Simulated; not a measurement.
Trial structure of CaSb₂, not yet relaxed:

```cif
data_structure
_symmetry_space_group_name_H-M 'P6/mmm'
_symmetry_Int_Tables_number 191
_cell_length_a 4.5301
_cell_length_b 4.5301
_cell_length_c 5.6656
_cell_angle_alpha 90.000
_cell_angle_beta 90.000
_cell_angle_gamma 120.000
_cell_volume 100.69
loop_
_atom_site_label
_atom_site_type_symbol
_atom_site_symmetry_multiplicity
_atom_site_Wyckoff_symbol
_atom_site_fract_x
_atom_site_fract_y
_atom_site_fract_z
_atom_site_occupancy
Ca1 Ca 1 a 0.00000 0.00000 0.00000 1
Sb1 Sb 2 d 0.33333 0.66667 0.50000 1
```

Computed with DFT PBE, scalar-relativistic, plane waves, PAW. Settings: cutoff 420 eV, Γ-centred mesh 6×6×4 on the computed 3-atom cell, Gaussian smearing of 0.10 eV; no spin polarisation.

Energies over the elements count from the elements' standard structures at the same level, with no fitted energy shifts.

Question: How far from equilibrium is it?

Answer: The pressure is 10.4 GPa (the mean over three directions, positive in compression), the largest force is 0.00 eV/Å (symmetry fixes the atoms), and the energy is +0.35 eV/atom against the elements. The shortest distance is 2.62 Å.

Question: Is it a good guess?

Answer: A rough one: relaxing gains about 0.73 eV/atom (the start's value is from the coarse mesh, so the gain is rough) in 15 ionic steps and ends at −0.38 eV/atom on the finer mesh. The symmetry stays P6/mmm (No. 191). The volume per atom shrinks by 8.2 %, from 33.6 to 30.8 Å³. The shortest distance goes from 2.62 Å (Sb–Sb) to 2.98 Å (Sb–Sb). The ratio c/a of the conventional cell changes by a factor of 0.62. Conventional cell: a = 5.154 Å, c = 4.016 Å. Ca has 12 Sb at 3.59 Å and 2 Ca at 4.02 Å; Sb is surrounded by 3 Sb at 2.98 Å and 6 Ca at 3.59 Å.

The last run used a 12×12×12 mesh for its 3-atom cell and Gaussian smearing of 0.10 eV. These runs have no spin–orbit coupling, which can matter for Sb. The relaxation can't lower the symmetry of the start, and the grade says only how near the guess is to its own end. Symmetry constrained the relaxation, so the result can be a saddle point.

Wall-clock times with 3 atoms in the input, where recorded: PBE single point, 4.2 s; PBE cell relaxation (2 runs), 34 to 94 s each. They ran on one thread of Arm Neoverse V1. Launch command: `dft run input.yaml --threads 1 --pin off --max-ram 2048MiB --backend cpu --events-out ev --progress --plain --runs-dir out`. Each time covers all that its run computed. The hosts were shared, so the times are rough. The program was a development build.
